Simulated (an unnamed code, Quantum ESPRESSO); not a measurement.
# honeycomb ZnO, layer by layer, part 2 of 7

Wanted: polarisability and band edges of honeycomb ZnO, layer by layer.

Quantum ESPRESSO 7.5; plane-wave DFT, PBEsol, GBRV ultrasoft pseudopotentials; geometry by the unnamed code with PAW datasets.

So far: The starting structure; Relaxation with the unnamed code, 1 layer.

**3. Ground state, 1 layer: no field**

The zero-field run is the reference. tefield and dipfield are on already, so that all runs share k-points and boundary.

Level of this step: plane-wave DFT, PBEsol, GBRV ultrasoft pseudopotentials (Quantum ESPRESSO 7.5).

File n1.f0.in:

```
&control
  prefix = 'n1.f0'
  outdir = './out'
  pseudo_dir = './pseudo'
  calculation = 'scf'
  tprnfor = .true.
  tefield = .true.
  dipfield = .true.
/
&system
  ibrav = 0
  nat = 2
  ntyp = 2
  ecutwfc = 40
  ecutrho = 200
  occupations = 'smearing'
  smearing = 'fd'
  degauss = 0.004
  edir = 3
  emaxpos = 0.97
  eopreg = 0.04
  eamp = 0.0
  nbnd = 17
/
&electrons
  conv_thr = 1e-09
  mixing_beta = 0.4
  electron_maxstep = 120
  mixing_mode = 'plain'
/
ATOMIC_SPECIES
  O   15.9990  o_pbesol_v1.2.uspp.F.UPF
  Zn  65.3800  zn_pbesol_v1.uspp.F.UPF
CELL_PARAMETERS angstrom
  3.27765608566122 -0.00000000000000 0.00000000000000
  -1.63882804283061 2.83853343505128 0.00000000000000
  0.00000000000000 0.00000000000000 17.00000000000000
ATOMIC_POSITIONS crystal
  O   0.666666666667 0.333333333333 0.499999961124
  Zn  0.333333333333 0.666666666667 0.500000038876
K_POINTS automatic
  12 12 1 0 0 0
```

Run with:

```bash
OMP_NUM_THREADS=1 mpirun -n 4 pw.x -nk 4 -in n1.f0.in > n1.f0.out
```

Log:

```text
Program PWSCF v.7.5 starts
[citation notice left out]

     Parallel version (MPI & OpenMP), running on       4 processor cores
     Number of MPI processes:                 4
     Threads/MPI process:                     1

     MPI processes distributed on     1 nodes
[...]
Current dimensions of program PWSCF are:
     Max number of different atomic species (ntypx) = 10
     Max number of k-points (npk) =  40000
     Max angular momentum in pseudopotentials (lmaxx) =  4
     Presently no symmetry can be used with electric field

     K-points division:     npool     =       4
     Subspace diagonalization in iterative solution of the eigenvalue problem:
     a serial algorithm will be used

     G-vector sticks info
     --------------------
     sticks:   dense  smooth     PW     G-vecs:    dense   smooth      PW
     Sum         517     421    151                50821    36573    7149

     Using Slab Decomposition

     bravais-lattice index     =            0
     lattice parameter (alat)  =       6.1939  a.u.
     unit-cell volume          =    1067.3403 (a.u.)^3
     number of atoms/cell      =            2
     number of atomic types    =            2
     number of electrons       =        26.00
     number of Kohn-Sham states=           17
     kinetic-energy cutoff     =      40.0000  Ry
     charge density cutoff     =     200.0000  Ry
     scf convergence threshold =      1.0E-09
     mixing beta               =       0.4000
     number of iterations used =            8  plain     mixing
     Exchange-correlation= SLA  PW   PSX  PSC
                           (   1   4  10   8   0   0   0)

     celldm(1)=   6.193872  celldm(2)=   0.000000  celldm(3)=   0.000000
     celldm(4)=   0.000000  celldm(5)=   0.000000  celldm(6)=   0.000000

     crystal axes: (cart. coord. in units of alat)
               a(1) = (   1.000000  -0.000000   0.000000 )
               a(2) = (  -0.500000   0.866025   0.000000 )
               a(3) = (   0.000000   0.000000   5.186633 )

     reciprocal axes: (cart. coord. in units 2 pi/alat)
               b(1) = (  1.000000  0.577350 -0.000000 )
               b(2) = (  0.000000  1.154701 -0.000000 )
               b(3) = ( -0.000000 -0.000000  0.192803 )

     PseudoPot. # 1 for O  read from file:
     ./pseudo/o_pbesol_v1.2.uspp.F.UPF
     Pseudo is Ultrasoft + core correction, Zval =  6.0
     Generated by new atomic code, or converted to UPF format
     Using radial grid of  737 points,  5 beta functions with:
                l(1) =   0
                l(2) =   0
                l(3) =   1
                l(4) =   1
                l(5) =   2
     Q(r) pseudized with  8 coefficients,  rinner =    0.900   0.900   0.900
                                                       0.900   0.900

     PseudoPot. # 2 for Zn read from file:
     ./pseudo/zn_pbesol_v1.uspp.F.UPF
     Pseudo is Ultrasoft, Zval = 20.0
     Generated by new atomic code, or converted to UPF format
     Using radial grid of  943 points,  6 beta functions with:
                l(1) =   0
                l(2) =   0
                l(3) =   1
                l(4) =   1
                l(5) =   2
                l(6) =   2
     Q(r) pseudized with  8 coefficients,  rinner =    1.100   1.100   1.100
                                                       1.100   1.100

     atomic species   valence    mass     pseudopotential
     O                 6.00    15.99900     O ( 1.00)
     Zn               20.00    65.38000     Zn( 1.00)

     No symmetry found

   Cartesian axes

     site n.     atom                  positions (alat units)
         1        O      tau(   1) = (   0.5000000   0.2886751   2.5933164  )
         2        Zn     tau(   2) = (  -0.0000000   0.5773503   2.5933168  )

     number of k points=    74  Fermi-Dirac smearing, width (Ry)=  0.0040
                       cart. coord. in units 2pi/alat
        k(    1) = (   0.0000000   0.0000000   0.0000000), wk =   0.0138889
        k(    2) = (   0.0000000   0.0962250   0.0000000), wk =   0.0277778
        k(    3) = (   0.0000000   0.1924501   0.0000000), wk =   0.0277778
        k(    4) = (   0.0000000   0.2886751   0.0000000), wk =   0.0277778
        k(    5) = (   0.0000000   0.3849002   0.0000000), wk =   0.0277778
        k(    6) = (   0.0000000   0.4811252   0.0000000), wk =   0.0277778
        k(    7) = (   0.0000000  -0.5773503   0.0000000), wk =   0.0138889
        k(    8) = (   0.0833333   0.0481125   0.0000000), wk =   0.0277778
        k(    9) = (   0.0833333   0.1443376   0.0000000), wk =   0.0277778
        k(   10) = (   0.0833333   0.2405626   0.0000000), wk =   0.0277778
[...]
k(   74) = (  -0.5000000  -0.8660254   0.0000000), wk =   0.0138889

     Dense  grid:    50821 G-vectors     FFT dimensions: (  27,  27, 150)

     Smooth grid:    36573 G-vectors     FFT dimensions: (  25,  25, 135)

     Initial potential from superposition of free atoms

     starting charge      25.9999, renormalised to      26.0000

     negative rho (up, down):  5.581E-04 0.000E+00

     Adding external electric field

     Computed dipole along edir(3) :
        Dipole                0.0000 Ry au,          0.0000 Debye
        Dipole field          0.0000 Ry au,

        Potential amp.       -0.0000 Ry
        Total length         30.8403 bohr

     Starting wfcs are   17 randomized atomic wfcs

     Self-consistent Calculation

     iteration #  1     ecut=    40.00 Ry     beta= 0.40
     Davidson diagonalization with overlap
     ethr =  1.00E-02,  avg # of iterations =  6.6

     negative rho (up, down):  4.855E-04 0.000E+00

     Adding external electric field

     Computed dipole along edir(3) :
        Dipole                0.0001 Ry au,          0.0003 Debye
        Dipole field          0.0000 Ry au,

        Potential amp.       -0.0001 Ry
        Total length         30.8403 bohr

     total energy              =    -493.34330530 Ry
     estimated scf accuracy    <       0.53122027 Ry

     iteration #  2     ecut=    40.00 Ry     beta= 0.40
[...]
negative rho (up, down):  4.711E-04 0.000E+00

[...]
Dipole                0.0001 Ry au,          0.0002 Debye
[...]
total energy              =    -493.48163223 Ry
     estimated scf accuracy    <       0.08349556 Ry

     iteration #  3     ecut=    40.00 Ry     beta= 0.40
[...]
negative rho (up, down):  5.350E-04 0.000E+00

[...]
Dipole                0.0000 Ry au,          0.0000 Debye
[...]
total energy              =    -493.49206804 Ry
     estimated scf accuracy    <       0.00613355 Ry

     iteration #  4     ecut=    40.00 Ry     beta= 0.40
[...]
negative rho (up, down):  5.419E-04 0.000E+00

[...]
Dipole                0.0000 Ry au,          0.0000 Debye
[...]
total energy              =    -493.49243034 Ry
     estimated scf accuracy    <       0.00018595 Ry

     iteration #  5     ecut=    40.00 Ry     beta= 0.40
[...]
negative rho (up, down):  5.284E-04 0.000E+00

[...]
Dipole                0.0000 Ry au,          0.0000 Debye
[...]
total energy              =    -493.49245375 Ry
     estimated scf accuracy    <       0.00001737 Ry

     iteration #  6     ecut=    40.00 Ry     beta= 0.40
[...]
negative rho (up, down):  5.295E-04 0.000E+00

[...]
Dipole               -0.0000 Ry au,         -0.0000 Debye
[...]
total energy              =    -493.49245792 Ry
     estimated scf accuracy    <       0.00000369 Ry

     iteration #  7     ecut=    40.00 Ry     beta= 0.40
[...]
negative rho (up, down):  5.293E-04 0.000E+00

[...]
Dipole                0.0000 Ry au,          0.0000 Debye
[...]
total energy              =    -493.49245818 Ry
     estimated scf accuracy    <       0.00000027 Ry

     iteration #  8     ecut=    40.00 Ry     beta= 0.40
[...]
negative rho (up, down):  5.298E-04 0.000E+00

[...]
Dipole                0.0000 Ry au,          0.0000 Debye
[...]
total energy              =    -493.49245825 Ry
     estimated scf accuracy    <       0.00000001 Ry

     iteration #  9     ecut=    40.00 Ry     beta= 0.40
[...]
negative rho (up, down):  5.302E-04 0.000E+00

[...]
Dipole                0.0000 Ry au,          0.0000 Debye
[...]
total energy              =    -493.49245827 Ry
     estimated scf accuracy    <          5.6E-09 Ry

     iteration # 10     ecut=    40.00 Ry     beta= 0.40
[...]
negative rho (up, down):  5.311E-04 0.000E+00

[...]
Dipole                0.0000 Ry au,          0.0000 Debye
[...]
End of self-consistent calculation

          k = 0.0000 0.0000 0.0000 (  4613 PWs)   bands (ev):

  -126.6721 -81.1706 -80.9469 -80.9469 -20.6002  -9.4294  -9.4294  -7.9740
    -7.9692  -7.9692  -5.7569  -3.2302  -3.2302  -1.5362   1.3572   1.6701
     2.7571

          k = 0.0000 0.0962 0.0000 (  4565 PWs)   bands (ev):

  -126.6721 -81.1706 -80.9470 -80.9469 -20.5676  -9.4430  -9.3828  -8.0231
    -7.9720  -7.9659  -5.6381  -3.6329  -3.3509  -1.1366   1.4447   1.8047
     2.9012

          k = 0.0000 0.1925 0.0000 (  4543 PWs)   bands (ev):

  -126.6720 -81.1705 -80.9474 -80.9470 -20.4774  -9.4657  -9.2480  -8.1495
    -7.9795  -7.9443  -5.3288  -4.4150  -3.6798  -0.3563   1.6931   2.2054
     3.2478

          k = 0.0000 0.2887 0.0000 (  4545 PWs)   bands (ev):

  -126.6720 -81.1705 -80.9479 -80.9472 -20.3516  -9.4562  -9.0429  -8.2892
    -7.9899  -7.9157  -5.2744  -4.9241  -4.1332   0.5328   2.0612   2.8641
     3.7633

          k = 0.0000 0.3849 0.0000 (  4571 PWs)   bands (ev):

  -126.6720 -81.1705 -80.9484 -80.9473 -20.2226  -9.3800  -8.8041  -8.4042
    -8.0002  -7.8859  -6.0894  -4.6038  -4.5242   1.4669   2.4865   3.7681
     4.5085

          k = 0.0000 0.4811 0.0000 (  4568 PWs)   bands (ev):

  -126.6720 -81.1704 -80.9487 -80.9474 -20.1261  -9.2513  -8.5976  -8.4773
    -8.0077  -7.8581  -6.7265  -4.9710  -4.2277   2.3629   2.8789   4.7844
     5.1359

[...]
the Fermi energy is    -2.3566 ev

!    total energy              =    -493.49245827 Ry
     estimated scf accuracy    <          1.9E-10 Ry
     smearing contrib. (-TS)   =      -0.00000000 Ry
     internal energy E=F+TS    =    -493.49245827 Ry

     The total energy is F=E-TS. E is the sum of the following terms:
     one-electron contribution =   -1543.54159071 Ry
     hartree contribution      =     770.83927551 Ry
     xc contribution           =     -48.93173122 Ry
     ewald contribution        =     328.14158816 Ry
     electric field correction =       0.00000000 Ry

     convergence has been achieved in  10 iterations

     negative rho (up, down):  5.311E-04 0.000E+00

     Forces acting on atoms (cartesian axes, Ry/au):

     atom    1 type  1   force =     0.00000022    0.00000025    0.00000034
     atom    2 type  2   force =    -0.00000022   -0.00000025   -0.00000034

     Total force =     0.000001     Total SCF correction =     0.000002
     SCF correction compared to forces is large: reduce conv_thr to get better values

[...]
=------------------------------------------------------------------------------=
   JOB DONE.
=------------------------------------------------------------------------------=
```

Hardware: 4 MPI ranks of Arm Neoverse V1, shared host.

Numbers from this step:

```
free energy                          : -6714.3069 eV
Fermi energy                         : -2.357 eV
dipole along the normal              : 0 e·Å
valence top, on the run's zero       : -3.230 eV
conduction bottom, on the run's zero : -1.536 eV
gap by band count                    : 1.694 eV
```

The run needed 10 iterations to bring the estimated error under 1e-09 Ry.

**4. Electrostatic potential, 1 layer**

plot_num = 11 writes the bare and Hartree potential. It leaves out exchange and correlation, which fade slowly, so it flattens close to the surface.

File n1.f0.pot.in:

```
&inputpp
  prefix = 'n1.f0'
  outdir = './out'
  filplot = 'n1.f0.pot.dat'
  plot_num = 11
/
```

Run with:

```bash
OMP_NUM_THREADS=1 mpirun -n 4 pp.x -in n1.f0.pot.in > n1.f0.pot.out
```

Log:

```text
[banner, memory and clock lines left out]
Program POST-PROC v.7.5 starts

          URL

     ./out/n1.f0.save/

     IMPORTANT: XC functional enforced from input :
     Exchange-correlation= PBESOL
                           (   1   4  10   8   0   0   0)
     Any further DFT definition will be discarded
     Please, verify this is what you really want

     negative rho (up, down):  5.311E-04 0.000E+00

     Adding external electric field

     Computed dipole along edir(3) :
        Dipole                0.0000 Ry au,          0.0000 Debye
        Dipole field          0.0000 Ry au,

        Potential amp.       -0.0000 Ry
        Total length         30.8403 bohr

     Calling punch_plot, plot_num =  11

     Adding external electric field

     Computed dipole along edir(3) :
        Dipole                0.0000 Ry au,          0.0000 Debye
        Dipole field          0.0000 Ry au,

        Potential amp.       -0.0000 Ry
        Total length         30.8403 bohr

     Writing data to file  n1.f0.pot.dat
     Message from routine chdens:
     namelist plot not found or invalid, exiting
```

This step gave:

```
slope of the potential above                                          : 2.59e-5 eV/Å
upper vacuum line continued to the top atoms, over the valence top    : 5.329 eV
slope of the potential below                                          : -2.42e-5 eV/Å
lower vacuum line continued to the bottom atoms, over the valence top : 5.329 eV
vacuum level at the upper face over the valence top of the mesh       : 5.329 eV
vacuum level at the lower face over the valence top of the mesh       : 5.329 eV
```

Electrostatic potential energy of an electron, with the sawtooth; zero at the highest filled level of the SCF mesh. The potential energy, planar mean by z:

```csv
z (Å),"potential energy, planar mean (eV)"
0,5.33
1,5.33
2,5.33
3,5.33
4,5.33
5,5.33
6,5.31
7,4.92
8,-4.45
9,-4.45
10,4.92
11,5.31
12,5.33
13,5.33
14,5.33
15,5.33
16,5.33
```

**5. Self-consistent run, 1 layer: field 0.1 V/Å**

eamp is the field in Hartree atomic units (1 a.u. = 51.42 V/Å). With dipfield on, it is the field in the vacuum beside an isolated sheet. The run starts from the density of the one before.

n1.f1.in, as its differences from the input of step 3:

```diff
@@ -1,3 +1,3 @@
 &control
-  prefix = 'n1.f0'
+  prefix = 'n1.f1'
   outdir = './out'
@@ -21,3 +21,3 @@
   eopreg = 0.04
-  eamp = 0.0
+  eamp = 0.00194469
   nbnd = 17
@@ -29,2 +29,3 @@
   mixing_mode = 'plain'
+  startingpot = 'file'
 /
```

Run with:

```bash
cp -r out/n1.f0.save out/n1.f1.save
OMP_NUM_THREADS=1 mpirun -n 4 pw.x -nk 4 -in n1.f1.in > n1.f1.out
```

Log:

```text
[banner, memory and clock lines left out]
Program PWSCF v.7.5 starts
[...]
number of electrons       =        26.00
     number of Kohn-Sham states=           17
     kinetic-energy cutoff     =      40.0000  Ry
     charge density cutoff     =     200.0000  Ry
[...]
number of k points=    74  Fermi-Dirac smearing, width (Ry)=  0.0040
[...]
Dense  grid:    50821 G-vectors     FFT dimensions: (  27,  27, 150)
[...]
The initial density is read from file :
[...]
negative rho (up, down):  5.311E-04 0.000E+00
[...]
Starting wfcs are   17 randomized atomic wfcs
[...]
negative rho (up, down):  5.308E-04 0.000E+00
[...]
estimated scf accuracy    <       0.00023234 Ry
[...]
negative rho (up, down):  5.309E-04 0.000E+00
[...]
estimated scf accuracy    <       0.00000613 Ry
[...]
negative rho (up, down):  5.309E-04 0.000E+00
[...]
estimated scf accuracy    <       0.00000022 Ry
[...]
negative rho (up, down):  5.309E-04 0.000E+00
[...]
estimated scf accuracy    <       0.00000003 Ry
[...]
negative rho (up, down):  5.309E-04 0.000E+00
[...]
estimated scf accuracy    <          4.5E-09 Ry
[...]
negative rho (up, down):  5.309E-04 0.000E+00
[...]
estimated scf accuracy    <          2.8E-09 Ry
[...]
negative rho (up, down):  5.309E-04 0.000E+00
[...]
Computed dipole along edir(3) :
        Dipole                0.0215 Ry au,          0.0547 Debye
        Dipole field          0.0003 Ry au,
        E field amplitude [Ha a.u.]:  1.9447E-03
        Potential amp.        0.1043 Ry
        Total length         30.8403 bohr
[...]
the Fermi energy is    -2.3427 ev
!    total energy              =    -493.49250015 Ry
     estimated scf accuracy    <          2.7E-10 Ry
     smearing contrib. (-TS)   =      -0.00000000 Ry
     internal energy E=F+TS    =    -493.49250015 Ry
[...]
one-electron contribution =   -1543.54072117 Ry
     hartree contribution      =     770.83841571 Ry
     xc contribution           =     -48.93170468 Ry
     ewald contribution        =     328.14158816 Ry
     electric field correction =      -0.00007818 Ry
     convergence has been achieved in   7 iterations
     negative rho (up, down):  5.309E-04 0.000E+00
[...]
Total force =     0.001675     Total SCF correction =     0.000220
[...]
```

Read from the output:

| Property | Result |
| --- | --- |
| free energy | -6714.3075 eV |
| Fermi energy | -2.343 eV |
| dipole along the normal | 0.01139 e·Å |
| valence top, on the run's zero | -3.216 eV |
| conduction bottom, on the run's zero | -1.523 eV |
| gap by band count | 1.693 eV |

**6. Potential by pp.x, 1 layer**

File n1.f1.pot.in:

```
&inputpp
  prefix = 'n1.f1'
  outdir = './out'
  filplot = 'n1.f1.pot.dat'
  plot_num = 11
/
```

Run with:

```bash
OMP_NUM_THREADS=1 mpirun -n 4 pp.x -in n1.f1.pot.in > n1.f1.pot.out
```

Read from the output:

- slope of the potential above: 0.1000 eV/Å
- upper vacuum line continued to the top atoms, over the valence top: 5.219 eV
- slope of the potential below: 0.09997 eV/Å
- lower vacuum line continued to the bottom atoms, over the valence top: 5.440 eV

The slope in the vacuum is 0.100 eV/Å for an applied 0.10 V/Å, as it should be.

[end of part 2 of 7]

[Logs are printed without paths, hosts, clocks, repeated set-up lines and the standing remarks that a program may print on its own settings, such as how far it seeks lower states.]

[Hosts, paths, dates, database ids (printed as entryN), source tags and the programs' standing remarks are cut or masked in the printed files.]

[Maps of the electrostatic potential energy from the unnamed code leave out the sawtooth potential of an applied field or a dipole correction, so their vacuum need not be flat; planar profiles and work functions include it.]
